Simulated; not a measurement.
Level of theory: DFT PBE, scalar-relativistic, plane waves, PAW. Cutoff 420 eV, Γ-centred meshes of about 0.25 Å⁻¹ or finer for metals and 0.3 Å⁻¹ for insulators (2π included), Gaussian smearing. No spin polarisation.

All energies are static (0 K, no zero-point motion).

Compare these two cells of SrAlO, each relaxed at this level.

A.

```
Sr Al O
1.0
     3.64887    0.00000    0.00000
     0.00000    3.64887    0.00000
     0.00000    0.00000    9.70625
Sr Al O
2 2 2
Direct
  0.50000 0.00000 0.63406
  0.00000 0.50000 0.36594
  0.50000 0.50000 0.00000
  0.00000 0.00000 0.00000
  0.50000 0.00000 0.38048
  0.00000 0.50000 0.61952
```

B.

```
Sr Al O
1.0
     9.13286    0.00000    0.00000
     0.00000    4.42837    0.00000
     0.00000    0.00000    7.02987
Sr Al O
4 4 4
Cartesian
  3.2958 3.3213 4.3096
  1.2706 1.1071 0.7947
  7.8622 3.3213 6.2352
  5.8371 1.1071 2.7202
  4.2915 3.3213 0.6464
  0.2749 1.1071 4.1613
  8.8580 3.3213 2.8685
  4.8413 1.1071 6.3835
  4.7371 3.3213 2.3710
  8.9621 1.1071 5.8859
  0.1707 3.3213 1.1439
  4.3957 1.1071 4.6589
```

Question: Which form is favoured at zero pressure, and by what margin per atom?

Answer: B is lower, by 0.31 eV/atom. A has space group P4/nmm (No. 129), 21.5 Å³/atom and no gap on its mesh; B has space group Pnma (No. 62), 23.7 Å³/atom and no gap. Counting O atoms around Al and Sr (those within 1.25 times the shortest such distance or 1.15 times the sum of covalent radii, 1.27 where that leaves under three; the shortest distance is added where it exceeds 1.18 times the sum of covalent radii), A has Sr 5, Al 4 from 4.1 Å and B has Sr 3, Al 1. The lower one is the more open, so pressure narrows the difference. Both come from trial cells of a structure search.

Trial moments fell under 0.15 μB along the way in P4/nmm and Pnma; another start might hold them. With atoms moved at random, B came back. A had no clear such test and can be a saddle point.

Wall time of the runs, where recorded: PBE single point (4 runs, 6 to 12 atoms), 8.2 to 34 s each on one thread; PBE cell relaxation (2 runs, 6 to 12 atoms), 28 s to 5.5 min each on one thread; PBE phonon run, 7.1 min on 3 threads. They ran on Intel Xeon 6975P-C (Granite Rapids). Launch command of the longest: `dft run input.yaml --threads 3 --pin off --max-ram 7680MiB --backend cpu --events-out ev --progress --plain --runs-dir out`. This isn't a like-for-like benchmark. The hosts were shared, and the program was a development build.
